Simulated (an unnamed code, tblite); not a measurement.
# In2AsN with GFN2-xTB from a Python script

These are simulated results from tblite 0.8.0, not measurements. The cell was built from a prototype and was relaxed with r2SCAN in plane waves (unnamed code). It may be hypothetical. All runs are without spin polarisation.

Space group P3m1 (No. 156), trigonal; a = 3.886 Å, c = 6.572 Å in the conventional setting, 21.48 Å³ an atom. N has 4 In at 2.17–2.31 Å; As has 4 In at 2.54–2.65 Å; In has 1 N at 2.17 Å and 3 As at 2.54 Å; In has 3 N at 2.31 Å and 1 As at 2.65 Å.

tblite solves periodic systems at the zone centre alone, so the script builds a cluster of 3×3×2 conventional cells (72 atoms), which folds in a coarse mesh of k points.

The script, run.py:

```python
import json
from ase import Atoms
from ase.build import make_supercell
from ase.units import Bohr, GPa, Hartree
from tblite.interface import Calculator

atoms = Atoms(['N', 'As', 'In', 'In'],
              cell=[[3.88572935, 0.0, 0.0], [-1.94286467, 3.36514033, 0.0], [0.0, 0.0, 6.57232456]],
              scaled_positions=[[0.666666667, 0.333333333, 0.001916099], [0.333333333, 0.666666667, 0.489870554], [0.666666667, 0.333333333, 0.672308892], [0.333333333, 0.666666667, 0.085904454]],
              pbc=True)
cluster = make_supercell(atoms, [[3, 0, 0], [0, 3, 0], [0, 0, 2]])
calc = Calculator('GFN2-xTB', cluster.numbers, cluster.positions / Bohr, lattice=cluster.cell[:] / Bohr, periodic=cluster.pbc)
calc.set('temperature', 0.02 / Hartree)
calc.set('max-iter', 150)
res = calc.singlepoint()
levels = res.get('orbital-energies') * Hartree
nv = round(res.get('orbital-occupations').sum() / 2)
cells = len(cluster) // len(atoms)
out = {'energy_per_cell': res.get('energy') * Hartree / cells, 'homo': levels[nv - 1], 'lumo': levels[nv],
       'stress': (-res.get('virial') * Hartree / cluster.get_volume() / GPa).tolist(), 'charges': res.get('charges')[:len(atoms)].tolist(), 'electrons': 2 * nv / cells}
json.dump(out, open('results.json', 'w'))
for key, value in out.items():
    print(key, value)
```

Command: `python run.py`.

The log:

```
------------------------------------------------------------
  cycle        total energy    energy error   density error
------------------------------------------------------------
      1     -131.4581543844  -1.3186418E+02   3.6729361E-01
      2     -121.8449402119   9.6132142E+00   9.8983329E-01
      3     -136.9076934448  -1.5062753E+01   6.4025921E-01
      4     -136.2434127094   6.6428074E-01   6.6327877E-01
      5     -136.3150131356  -7.1600426E-02   6.6571857E-01
      6     -138.8742899831  -2.5592768E+00   1.8321411E-01
      7     -139.3707817286  -4.9649175E-01   1.4463693E-01
      8     -139.5075865888  -1.3680486E-01   1.4128959E-01
      9     -139.5671891030  -5.9602514E-02   1.4282204E-01
     10     -139.5794535424  -1.2264439E-02   1.4944932E-01
     11     -139.4547629033   1.2469064E-01   1.6051028E-01
     12     -139.1596988356   2.9506407E-01   1.6650425E-01
     13     -139.1450081813   1.4690654E-02   1.7686032E-01
     14     -139.1443990862   6.0909504E-04   1.5756053E-01
     15     -139.3097441371  -1.6534505E-01   1.3044844E-01
     16     -139.3010103083   8.7338288E-03   1.2386602E-01
     17     -139.2784805818   2.2529727E-02   1.1924154E-01
     18     -139.2771939771   1.2866047E-03   1.1910545E-01
     19     -139.2891033450  -1.1909368E-02   1.1580947E-01
     20     -139.3330819616  -4.3978617E-02   1.0500755E-01
     21     -139.7642412154  -4.3115925E-01   6.4954465E-02
     22     -139.7959396700  -3.1698455E-02   5.0326837E-02
     23     -139.7187132045   7.7226466E-02   4.7626482E-02
     24     -139.8363700989  -1.1765689E-01   3.8050655E-02
     25     -139.9440535662  -1.0768347E-01   2.1230326E-02
     26     -139.9711996490  -2.7146083E-02   1.1509613E-02
     27     -139.9711635796   3.6069408E-05   1.1546442E-02
     28     -139.9711955876  -3.2008072E-05   1.1454255E-02
     29     -139.9650977159   6.0978718E-03   1.2772249E-02
     30     -139.9481741535   1.6923562E-02   1.3006901E-02
     31     -139.8983771928   4.9796961E-02   2.2750167E-02
     32     -139.8449104241   5.3466769E-02   2.9755329E-02
     33     -139.8527960311  -7.8856069E-03   2.8356174E-02
     34     -139.8545815403  -1.7855092E-03   2.8209335E-02
     35     -139.8308096101   2.3771930E-02   3.1571965E-02
     36     -139.8125599742   1.8249636E-02   3.4763418E-02
     37     -139.8108911046   1.6688696E-03   3.5132707E-02
     38     -139.7963356508   1.4555454E-02   3.6468228E-02
     39     -139.9363954005  -1.4005975E-01   1.6373229E-02
     40     -139.9685067013  -3.2111301E-02   4.9696039E-03
     41     -139.9704403205  -1.9336192E-03   2.5805705E-03
     42     -139.9712188304  -7.7850985E-04   3.4779127E-04
     43     -139.9712282149  -9.3845512E-06   1.8866803E-04
     44     -139.9712251398   3.0751198E-06   2.3053587E-04
     45     -139.9712199460   5.1938481E-06   2.8361198E-04
     46     -139.9711519156   6.8030353E-05   7.5705430E-04
     47     -139.9711467130   5.2026097E-06   7.7208083E-04
     48     -139.9712268848  -8.0171783E-05   1.1803541E-04
     49     -139.9712232802   3.6045327E-06   2.3965347E-04
     50     -139.9712239644  -6.8420619E-07   2.3602929E-04
     51     -139.9711792120   4.4752440E-05   6.4040419E-04
     52     -139.9711961826  -1.6970619E-05   5.2103318E-04
     53     -139.9712131186  -1.6936012E-05   3.7673648E-04
     54     -139.9712208995  -7.7808352E-06   2.7499401E-04
     55     -139.9712236622  -2.7627499E-06   2.1194377E-04
     56     -139.9712261617  -2.4994603E-06   1.3991395E-04
     57     -139.9712283753  -2.2136029E-06   3.4603457E-05
     58     -139.9712275205   8.5474576E-07   8.4178600E-05
     59     -139.9712276157  -9.5116008E-08   7.8219385E-05
     60     -139.9712280540  -4.3832821E-07   5.3274085E-05
     61     -139.9712283715  -3.1754183E-07   2.6615583E-05
     62     -139.9712283291   4.2387626E-08   3.0699468E-05
     63     -139.9712283424  -1.3261570E-08   2.8449999E-05
     64     -139.9712283772  -3.4832993E-08   2.2573043E-05
     65     -139.9712283774  -2.1310598E-10   2.2530330E-05
     66     -139.9712283744   3.0141507E-09   2.3104693E-05
     67     -139.9712283784  -3.9533461E-09   2.1223694E-05
     68     -139.9712284149  -3.6464826E-08   1.1767623E-05
------------------------------------------------------------

energy_per_cell -211.60061826119107
homo -9.232225511349638
lumo -9.167876015073013
stress [[3.5017742968885215, -2.579017980843315e-06, -4.334420771848048e-07], [-2.5790179808649636e-06, 3.501770981079401, -1.2880162177936049e-07], [-4.334420773455017e-07, -1.2880162186666004e-07, -0.12421051276327603]]
charges [-0.45542896218613094, 0.10635358525789934, 0.10284395450668454, 0.24623861991005191]
electrons 16.0
```

The cycle table is in hartree for the whole cluster, and the lines after it are in eV (the energy for one cell). The printed stress is in GPa and positive in compression, and the pressure is its mean diagonal.

GFN2-xTB gives a gap of 0.06 eV. On the same cell, plane-wave PBE (unnamed code, 12×12×4 k points and the special points) gives no gap (an overlap of 0.44 eV at the points read) and r2SCAN no gap (an overlap of 0.40 eV at the points read); on shared hosts these took about 21 and 46 core-seconds on the 4-atom cell.

The same script was run on cells scaled at fixed shape and fractional coordinates:

```
volume (Å³/atom)  energy (meV/atom)  pressure (GPa, positive in compression)  gap (eV)
           18.91              115.6                                    13.38      0.00
           20.20               35.8                                     7.17      0.04
           21.48                0.0                                     2.29      0.06
           22.77               -5.2                                    -0.88      0.06
           24.06               11.3                                    -3.07      0.06
```

A Birch-Murnaghan fit puts the minimum at 22.38 Å³/atom, 4.2 % above the given cell, with a bulk modulus of 51.4 GPa at fixed shape.

xTB was fitted mostly to molecules, and a small cluster samples few k points, so gaps, pressures and kinks along a curve can be far from a solid's.

No spin-orbit coupling is included; it can move band edges with weight on the heavy atoms by tenths of an eV.
